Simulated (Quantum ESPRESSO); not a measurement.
# BN (F-43m): zone-centre phonons, part 3 of 4

Which modes does BN (F-43m) have at the zone centre?

Quantum ESPRESSO 7.5; DFT PBE, scalar-relativistic, plane waves, PseudoDojo norm-conserving pseudopotentials.

So far. Step 5 (Zone-centre response): The acoustic modes at Γ come out as far as 2.0 cm⁻¹ from zero, where they should vanish, a small numerical error; the Born charges miss their sum rule by 2.0e-5 e, which is good. Step 6 (Modes with the sum rule): The rule moves no optical mode by more than 0.1 cm⁻¹.

### Step 8. Modes along a direction of q (1 0 0)

A longitudinal polar mode sets up a macroscopic field that stiffens it; the term hangs on the direction from which q goes to zero.

Input file dynmat.in:

```
&input
   fildyn = 'g.dyn'
   asr = 'simple'
   fileig = 'dynmat.eig'
   q(1) = 1.0
   q(2) = 0.0
   q(3) = 0.0
/
```

Command:

```bash
> dynmat.x -in dynmat.in > dynmat.out
```

What it wrote:

```text
[banner, memory and clock lines left out]
Program DYNMAT v.7.5

     Reading Dynamical Matrix from file g.dyn
     ...Force constants read
     ...epsilon and Z* read

     Polarizability (A^3 units)
     multiply by 0.457971 for Clausius-Mossotti correction
         3.360271   -0.000000   -0.000000
        -0.000000    3.360271    0.000000
        -0.000000    0.000000    3.360271

     IR activities are in (D/A)^2/amu units

# mode   [cm-1]    [THz]      IR
    1     -0.00   -0.0000    0.0000
    2      0.00    0.0000    0.0000
    3      0.00    0.0000    0.0000
    4   1029.25   30.8561   13.7960
    5   1029.25   30.8561   13.7960
    6   1266.12   37.9572   13.7960
```

The job ended after 0.45 s (1 thread of Arm Neoverse V1, shared host).

Numbers from this step:

```
highest mode moved by the LO-TO term : 1266 cm⁻¹
```

Zone-centre frequencies as printed; negative means imaginary. Modes:

```csv
mode,frequency (cm⁻¹)
1,0
2,0
3,0
4,1029
5,1029
6,1266
```

The field moves one mode, from 1029 to 1266 cm⁻¹; the others stay.

### Step 9. Self-consistent run for the response, volume × 0.94

Bonds stiffen under compression, so frequencies follow the volume; the atoms are not relaxed anew.

Input file scf.in:

```
&control
   calculation = 'scf'
   prefix = 'x'
   outdir = './tmp'
   pseudo_dir = './pseudo'
   tprnfor = .true.
   tstress = .true.
/
&system
   ibrav = 2
   celldm(1) = 6.70739986
   nat = 2
   ntyp = 2
   ecutwfc = 92.0
   occupations = 'fixed'
   nbnd = 6
/
&electrons
   conv_thr = 1.0d-12
   mixing_beta = 0.7
   electron_maxstep = 100
/
ATOMIC_SPECIES
 B      10.8100  B.upf
 N      14.0070  N.upf
ATOMIC_POSITIONS crystal
 B      0.000000000   0.000000000   0.000000000
 N      0.750000000   0.750000000   0.750000000
K_POINTS automatic
 12 12 12 0 0 0
```

Command:

```bash
> OMP_NUM_THREADS=1 mpirun -n 4 pw.x -nk 4 -in scf.in > scf.out
```

What it wrote:

```text
[banners, grids, parts of the stress and lines that vanish by symmetry left out]
[banner, memory and clock lines left out]
Program PWSCF v.7.5

[...]
kinetic-energy cutoff     =      92.0000  Ry
     charge density cutoff     =     368.0000  Ry
     scf convergence threshold =      1.0E-12
[...]
Exchange-correlation= PBE
                           (   1   4   3   4   0   0   0)
[...]
24 Sym. Ops. (no inversion) found
[...]
number of k points=    72
[...]
End of self-consistent calculation
[...]
highest occupied, lowest unoccupied level (ev):    12.0558   16.6572
!    total energy              =     -26.80160130 Ry
[...]
convergence has been achieved in  12 iterations
[...]
atom    1 type  1   force =     0.00000000    0.00000000   -0.00000000
     atom    2 type  2   force =     0.00000000    0.00000000    0.00000000
     Total force =     0.000000     Total SCF correction =     0.000000
[...]
total   stress  (Ry/bohr**3)                   (kbar)     P=      257.40
[...]
XML data file, charge density, pseudopotentials, collected wavefunctions
```

Elapsed: 3.7 s, on 4 MPI ranks; 14 s of CPU time.

This step gave:

```yaml
volume_per_atom: 5.590 Å³
pressure: 25.74 GPa
gap_on_the_k_mesh: 4.601 eV
```

### Step 10. Zone-centre response, volume × 0.94

It starts from a fresh copy of the ground state of step 9.

Input file ph.in:

```
phonons
&inputph
   prefix = 'x'
   outdir = './tmp'
   fildyn = 's.dyn'
   tr2_ph = 1.0d-18
   epsil = .true.
/
0.000000000000 0.000000000000 0.000000000000
```

Command:

```bash
> OMP_NUM_THREADS=1 mpirun -n 4 ph.x -nk 4 -in ph.in > ph.out
```

What it wrote:

```text
[banners, grids, parts of the stress and lines that vanish by symmetry left out]
[banner, memory and clock lines left out]
Program PHONON v.7.5

     ./tmp/x.save/

     IMPORTANT: XC functional enforced from input :
     Exchange-correlation= PBE
                           (   1   4   3   4   0   0   0)
     Any further DFT definition will be discarded
     Please, verify this is what you really want

     G-vector sticks info

     Reading collected, re-writing distributed wavefunctions in ./tmp/

     Number and degeneracy of irreps per q-point
       N         xq(1)         xq(2)         xq(3)   N irreps
       1   0.000000000   0.000000000   0.000000000       2
        3   3

     Calculation of q =    0.0000000   0.0000000   0.0000000

     phonons

     bravais-lattice index     =            2
     lattice parameter (alat)  =       6.7074  a.u.
     unit-cell volume          =      75.4402 (a.u.)^3
     number of atoms/cell      =            2
     number of atomic types    =            2
     kinetic-energy cut-off    =      92.0000  Ry
     charge density cut-off    =     368.0000  Ry
     convergence threshold     =      1.0E-18
     beta                      =       0.7000
     number of iterations used =            4
     Exchange-correlation= PBE
                           (   1   4   3   4   0   0   0)

     celldm(1)=    6.70740  celldm(2)=    0.00000  celldm(3)=    0.00000
     celldm(4)=    0.00000  celldm(5)=    0.00000  celldm(6)=    0.00000

     crystal axes: (cart. coord. in units of alat)
               a(1) = ( -0.5000  0.0000  0.5000 )
               a(2) = (  0.0000  0.5000  0.5000 )
               a(3) = ( -0.5000  0.5000  0.0000 )

     reciprocal axes: (cart. coord. in units 2 pi/alat)
               b(1) = ( -1.0000 -1.0000  1.0000 )
               b(2) = (  1.0000  1.0000  1.0000 )
               b(3) = ( -1.0000  1.0000 -1.0000 )

     Atoms inside the unit cell:

     Cartesian axes

     site n.  atom      mass           positions (alat units)
        1  B      10.8100   tau(    1) = (    0.00000    0.00000    0.00000  )
        2  N      14.0070   tau(    2) = (   -0.75000    0.75000    0.75000  )

     Computing dynamical matrix for
                    q = (   0.0000000   0.0000000   0.0000000 )

     25 Sym.Ops. (with q -> -q+G )

     G cutoff =  419.3691  (   9089 G-vectors)     FFT grid: ( 30, 30, 30)
     number of k points=    72
                       cart. coord. in units 2pi/alat
        k(    1) = (   0.0000000   0.0000000   0.0000000), wk =   0.0011574
        k(    2) = (  -0.0833333   0.0833333  -0.0833333), wk =   0.0092593
        k(    3) = (  -0.1666667   0.1666667  -0.1666667), wk =   0.0092593
        [... further k-points left out ...]

     PseudoPot. # 1 for B  read from file:
     ./pseudo/B.upf
     Pseudo is Norm-conserving + core correction, Zval =  3.0
     Using radial grid of 1534 points,  4 beta functions with:
                l(1) =   0
                l(2) =   0
                l(3) =   1
                l(4) =   1

     PseudoPot. # 2 for N  read from file:
     ./pseudo/N.upf
     Pseudo is Norm-conserving + core correction, Zval =  5.0
     Using radial grid of 1058 points,  4 beta functions with:
                l(1) =   0
                l(2) =   0
                l(3) =   1
                l(4) =   1

     Mode symmetry, T_d (-43m)  point group:

     Electric field:
     Dielectric constant
     Born effective charges as d Force / d E

     Atomic displacements:
     There are    2 irreducible representations

     Representation     1      3 modes -  To be done

     Representation     2      3 modes -  To be done

     Alpha used in Ewald sum =   2.8000

     Electric Fields Calculation

      iter #   1   av.it.:   6.1
      thresh= 1.000E-02 alpha_mix =  0.700 |ddv_scf|^2 =  1.546E-08

      iter #   2   av.it.:  10.8
      thresh= 1.243E-05 alpha_mix =  0.700 |ddv_scf|^2 =  3.733E-10

      iter #   3   av.it.:  10.5
      thresh= 1.932E-06 alpha_mix =  0.700 |ddv_scf|^2 =  3.411E-11

      iter #   4   av.it.:  10.6
      thresh= 5.841E-07 alpha_mix =  0.700 |ddv_scf|^2 =  1.492E-13

      iter #   5   av.it.:  11.0
      thresh= 3.863E-08 alpha_mix =  0.700 |ddv_scf|^2 =  1.925E-16

      iter #   6   av.it.:  10.6
      thresh= 1.387E-09 alpha_mix =  0.700 |ddv_scf|^2 =  5.996E-18

      iter #   7   av.it.:  10.5
      thresh= 2.449E-10 alpha_mix =  0.700 |ddv_scf|^2 =  8.604E-20

     End of electric fields calculation

          Dielectric constant in cartesian axis

          (       4.489457247       0.000000000       0.000000000 )
          (       0.000000000       4.489457247       0.000000000 )
          (       0.000000000       0.000000000       4.489457247 )

          Effective charges (d Force / dE) in cartesian axis without acoustic sum rule applied (asr)

           atom    1  B     Mean Z*:        1.88115
      Ex  (        1.88115       -0.00000        0.00000 )
      Ey  (        0.00000        1.88115        0.00000 )
      Ez  (       -0.00000        0.00000        1.88115 )
           atom    2  N     Mean Z*:       -1.88117
      Ex  (       -1.88117        0.00000        0.00000 )
      Ey  (       -0.00000       -1.88117       -0.00000 )
      Ez  (        0.00000       -0.00000       -1.88117 )

          Effective charges Sum: Mean:       -0.00003
             -0.00003       -0.00000        0.00000
              0.00000       -0.00003       -0.00000
              0.00000       -0.00000       -0.00003

          Effective charges (d Force / dE) in cartesian axis with asr applied:
           atom    1  B     Mean Z*:        1.88116
      E*x (        1.88116       -0.00000        0.00000 )
      E*y (        0.00000        1.88116        0.00000 )
      E*z (       -0.00000        0.00000        1.88116 )
           atom    2  N     Mean Z*:       -1.88116
      E*x (       -1.88116        0.00000        0.00000 )
      E*y (       -0.00000       -1.88116       -0.00000 )
      E*z (        0.00000       -0.00000       -1.88116 )

     Representation #   1 modes #   1   2   3

     Self-consistent Calculation

      iter #   1   av.it.:   7.6
      thresh= 1.000E-02 alpha_mix =  0.700 |ddv_scf|^2 =  8.271E-07

      iter #   2   av.it.:  11.0
      thresh= 9.095E-05 alpha_mix =  0.700 |ddv_scf|^2 =  3.051E-09

      iter #   3   av.it.:  10.9
      thresh= 5.524E-06 alpha_mix =  0.700 |ddv_scf|^2 =  2.384E-10

      iter #   4   av.it.:  11.1
      thresh= 1.544E-06 alpha_mix =  0.700 |ddv_scf|^2 =  9.697E-13

      iter #   5   av.it.:  10.8
      thresh= 9.847E-08 alpha_mix =  0.700 |ddv_scf|^2 =  1.466E-14

      iter #   6   av.it.:  10.8
      thresh= 1.211E-08 alpha_mix =  0.700 |ddv_scf|^2 =  4.301E-17

      iter #   7   av.it.:  10.2
      thresh= 6.558E-10 alpha_mix =  0.700 |ddv_scf|^2 =  3.484E-18

      iter #   8   av.it.:  10.5
      thresh= 1.867E-10 alpha_mix =  0.700 |ddv_scf|^2 =  1.327E-20

     End of self-consistent calculation

     Convergence has been achieved

     Representation #   2 modes #   4   5   6

     Self-consistent Calculation

      iter #   1   av.it.:   6.3
      thresh= 1.000E-02 alpha_mix =  0.700 |ddv_scf|^2 =  2.360E-08

      iter #   2   av.it.:  10.9
      thresh= 1.536E-05 alpha_mix =  0.700 |ddv_scf|^2 =  7.000E-10

      iter #   3   av.it.:  10.8
      thresh= 2.646E-06 alpha_mix =  0.700 |ddv_scf|^2 =  1.720E-11

      iter #   4   av.it.:  10.8
      thresh= 4.147E-07 alpha_mix =  0.700 |ddv_scf|^2 =  2.806E-13

      iter #   5   av.it.:  10.7
      thresh= 5.297E-08 alpha_mix =  0.700 |ddv_scf|^2 =  1.578E-15

      iter #   6   av.it.:  11.1
      thresh= 3.972E-09 alpha_mix =  0.700 |ddv_scf|^2 =  4.108E-18

      iter #   7   av.it.:  10.5
      thresh= 2.027E-10 alpha_mix =  0.700 |ddv_scf|^2 =  3.278E-19

     End of self-consistent calculation

     Convergence has been achieved

     Number of q in the star =    1
     List of q in the star:
          1   0.000000000   0.000000000   0.000000000

          Dielectric constant in cartesian axis

          (       4.489457247       0.000000000       0.000000000 )
          (       0.000000000       4.489457247       0.000000000 )
          (       0.000000000       0.000000000       4.489457247 )

          Effective charges (d Force / dE) in cartesian axis without acoustic sum rule applied (asr)

           atom    1  B     Mean Z*:        1.88115
      Ex  (        1.88115       -0.00000        0.00000 )
      Ey  (        0.00000        1.88115        0.00000 )
      Ez  (       -0.00000        0.00000        1.88115 )
           atom    2  N     Mean Z*:       -1.88117
      Ex  (       -1.88117        0.00000        0.00000 )
      Ey  (       -0.00000       -1.88117       -0.00000 )
      Ez  (        0.00000       -0.00000       -1.88117 )

          Effective charges Sum: Mean:       -0.00003
             -0.00003       -0.00000        0.00000
              0.00000       -0.00003       -0.00000
              0.00000       -0.00000       -0.00003

          Effective charges (d Force / dE) in cartesian axis with asr applied:
           atom    1  B     Mean Z*:        1.88116
      E*x (        1.88116       -0.00000        0.00000 )
      E*y (        0.00000        1.88116        0.00000 )
      E*z (       -0.00000        0.00000        1.88116 )
           atom    2  N     Mean Z*:       -1.88116
      E*x (       -1.88116        0.00000        0.00000 )
      E*y (       -0.00000       -1.88116       -0.00000 )
      E*z (        0.00000       -0.00000       -1.88116 )

     Diagonalizing the dynamical matrix

     q = (    0.000000000   0.000000000   0.000000000 )

 **************************************************************************
     freq (    1) =      -0.026987 [THz] =      -0.900203 [cm-1]
     freq (    2) =      -0.026987 [THz] =      -0.900203 [cm-1]
     freq (    3) =      -0.026987 [THz] =      -0.900203 [cm-1]
     freq (    4) =      33.275846 [THz] =    1109.962734 [cm-1]
     freq (    5) =      33.275846 [THz] =    1109.962734 [cm-1]
     freq (    6) =      33.275846 [THz] =    1109.962734 [cm-1]
 **************************************************************************

     Mode symmetry, T_d (-43m)  point group:

     freq (   1-   3) =         -0.9  [cm-1]   --> T_2  G_15 P_4   I+R
     freq (   4-   6) =       1110.0  [cm-1]   --> T_2  G_15 P_4   I+R
```

Run time: 34 s. Hardware: 4 MPI ranks.

Read from the output:

| Quantity | Value |
| --- | --- |
| largest acoustic frequency at the zone centre before the sum rule | -0.9 cm⁻¹ |
| highest optical zone-centre mode (no LO-TO term) | 1110 cm⁻¹ |
| lowest optical zone-centre mode | 1110 cm⁻¹ |
| mean high-frequency dielectric constant | 4.489 |
| largest Born charge in size (third of the trace) | 1.881 e |

Born charge (rows field, columns displacement), before the sum rule (e), principal values of the symmetric part by kind of site:

```csv
atom,atoms with these values,low,middle,high,mean
B1,1,1.88,1.88,1.88,1.88
N2,1,-1.88,-1.88,-1.88,-1.88
```

In full for N2:

```
-1.88  0.00  0.00
 0.00 -1.88  0.00
 0.00  0.00 -1.88
```

High-frequency dielectric tensor:

```
4.49 0.00 0.00
0.00 4.49 0.00
0.00 0.00 4.49
```

The highest optical mode without the LO-TO term lies at 1110.0 cm⁻¹.

### Step 11. Ground state, volume × 0.97

scf.in, as its differences from that of step 9:

```diff
@@ -10,3 +10,3 @@
    ibrav = 2
-   celldm(1) = 6.70739986
+   celldm(1) = 6.77800925
    nat = 2
```

Command:

```bash
> OMP_NUM_THREADS=1 mpirun -n 4 pw.x -nk 4 -in scf.in > scf.out
```

What it wrote:

```text
[banners, grids, parts of the stress and lines that vanish by symmetry left out]
[banner, memory and clock lines left out]
Program PWSCF v.7.5

[...]
kinetic-energy cutoff     =      92.0000  Ry
     charge density cutoff     =     368.0000  Ry
     scf convergence threshold =      1.0E-12
[...]
Exchange-correlation= PBE
                           (   1   4   3   4   0   0   0)
[...]
24 Sym. Ops. (no inversion) found
[...]
number of k points=    72
[...]
End of self-consistent calculation
[...]
highest occupied, lowest unoccupied level (ev):    11.5362   16.0994
!    total energy              =     -26.80466270 Ry
[...]
convergence has been achieved in  13 iterations
[...]
atom    1 type  1   force =     0.00000000    0.00000000   -0.00000000
     atom    2 type  2   force =     0.00000000    0.00000000    0.00000000
     Total force =     0.000000     Total SCF correction =     0.000000
[...]
total   stress  (Ry/bohr**3)                   (kbar)     P=      119.65
[...]
XML data file, charge density, pseudopotentials, collected wavefunctions
```

Elapsed: 4 s, on 4 MPI ranks.

Read from the output:

```
volume per atom   : 5.768 Å³
pressure          : 11.96 GPa
gap on the k-mesh : 4.563 eV
```

### Step 12. Zone-centre response, volume × 0.97

It starts from a fresh copy of the ground state of step 11.

ph.in is that of step 10.

Command:

```bash
> OMP_NUM_THREADS=1 mpirun -n 4 ph.x -nk 4 -in ph.in > ph.out
```

What it wrote:

```text
[banners, grids, parts of the stress and lines that vanish by symmetry left out]
[banner, memory and clock lines left out]
Program PHONON v.7.5

[...]
Exchange-correlation= PBE
                           (   1   4   3   4   0   0   0)
[...]
kinetic-energy cut-off    =      92.0000  Ry
     charge density cut-off    =     368.0000  Ry
     convergence threshold     =      1.0E-18
[...]
Exchange-correlation= PBE
                           (   1   4   3   4   0   0   0)
[...]
q = (   0.0000000   0.0000000   0.0000000 )
     25 Sym.Ops. (with q -> -q+G )
     G cutoff =  428.2451  (   9377 G-vectors)     FFT grid: ( 30, 30, 30)
     number of k points=    72
[...]
Mode symmetry, T_d (-43m)  point group:
[...]
Dielectric constant
[...]
End of electric fields calculation
          Dielectric constant in cartesian axis
          (       4.519133952       0.000000000       0.000000000 )
[...]
Ey  (       -0.00000        1.89585        0.00000 )
      Ez  (        0.00000        0.00000        1.89585 )
           atom    2  N     Mean Z*:       -1.89587
      Ex  (       -1.89587       -0.00000        0.00000 )
      Ey  (       -0.00000       -1.89587        0.00000 )
      Ez  (        0.00000        0.00000       -1.89587 )
          Effective charges Sum: Mean:       -0.00002
[...]
Effective charges (d Force / dE) in cartesian axis with asr applied:
           atom    1  B     Mean Z*:        1.89586
[...]
atom    2  N     Mean Z*:       -1.89586
[...]
q = (    0.000000000   0.000000000   0.000000000 )
[...]
freq (    1) =       0.021131 [THz] =       0.704867 [cm-1]
     freq (    2) =       0.021131 [THz] =       0.704867 [cm-1]
     freq (    3) =       0.021131 [THz] =       0.704867 [cm-1]
     freq (    4) =      32.031753 [THz] =    1068.464279 [cm-1]
     freq (    5) =      32.031753 [THz] =    1068.464279 [cm-1]
     freq (    6) =      32.031753 [THz] =    1068.464279 [cm-1]
[...]
Mode symmetry, T_d (-43m)  point group:
     freq (   1-   3) =          0.7  [cm-1]   --> T_2  G_15 P_4   I+R
     freq (   4-   6) =       1068.5  [cm-1]   --> T_2  G_15 P_4   I+R
```

Wall time 34 s (4 MPI ranks); 2.3 min of CPU time.

This step gave:

| Property | Result |
| --- | --- |
| largest acoustic frequency at the zone centre before the sum rule | 0.7 cm⁻¹ |
| highest optical zone-centre mode (no LO-TO term) | 1068 cm⁻¹ |
| lowest optical zone-centre mode | 1068 cm⁻¹ |
| mean high-frequency dielectric constant | 4.519 |
| largest Born charge in size (third of the trace) | 1.896 e |

Born charge (rows field, columns displacement), before the sum rule (e), principal values of the symmetric part by kind of site:

```csv
atom,atoms with these values,low,middle,high,mean
B1,1,1.90,1.90,1.90,1.90
N2,1,-1.90,-1.90,-1.90,-1.90
```

In full for B1:

```
1.90 0.00 0.00
0.00 1.90 0.00
0.00 0.00 1.90
```

The highest optical mode without the LO-TO term lies at 1068.5 cm⁻¹, -41.5 from the run before.

### Step 13. Self-consistent run for the response, volume × 1.03

scf.in, as its differences from that of step 11:

```diff
@@ -10,3 +10,3 @@
    ibrav = 2
-   celldm(1) = 6.77800925
+   celldm(1) = 6.91497564
    nat = 2
```

Command:

```bash
> OMP_NUM_THREADS=1 mpirun -n 4 pw.x -nk 4 -in scf.in > scf.out
```

What it wrote:

```text
[banners, grids, parts of the stress and lines that vanish by symmetry left out]
[banner, memory and clock lines left out]
Program PWSCF v.7.5

[...]
kinetic-energy cutoff     =      92.0000  Ry
     charge density cutoff     =     368.0000  Ry
     scf convergence threshold =      1.0E-12
[...]
Exchange-correlation= PBE
                           (   1   4   3   4   0   0   0)
[...]
24 Sym. Ops. (no inversion) found
[...]
number of k points=    72
[...]
End of self-consistent calculation
[...]
highest occupied, lowest unoccupied level (ev):    10.5814   15.0689
!    total energy              =     -26.80475385 Ry
[...]
convergence has been achieved in  13 iterations
[...]
atom    1 type  1   force =     0.00000000    0.00000000    0.00000000
     atom    2 type  2   force =    -0.00000000    0.00000000   -0.00000000
     Total force =     0.000000     Total SCF correction =     0.000000
[...]
total   stress  (Ry/bohr**3)                   (kbar)     P=     -103.90
[...]
XML data file, charge density, pseudopotentials, collected wavefunctions
```

It took 3.9 s on 4 MPI ranks; 15 s of CPU time.

This step gave:

- volume per atom: 6.125 Å³
- pressure: -10.39 GPa
- gap on the k-mesh: 4.487 eV

(Continued in part 4 of 4.)

[Host names and launcher messages were left out of these logs when they were recorded.]

[Logs are printed without paths, hosts, clocks, repeated set-up lines and the standing remarks that a program may print on its own settings, such as how far it seeks lower states.]

[Hosts, paths, dates, database ids (printed as entryN), source tags and the programs' standing remarks are cut or masked in the printed files.]
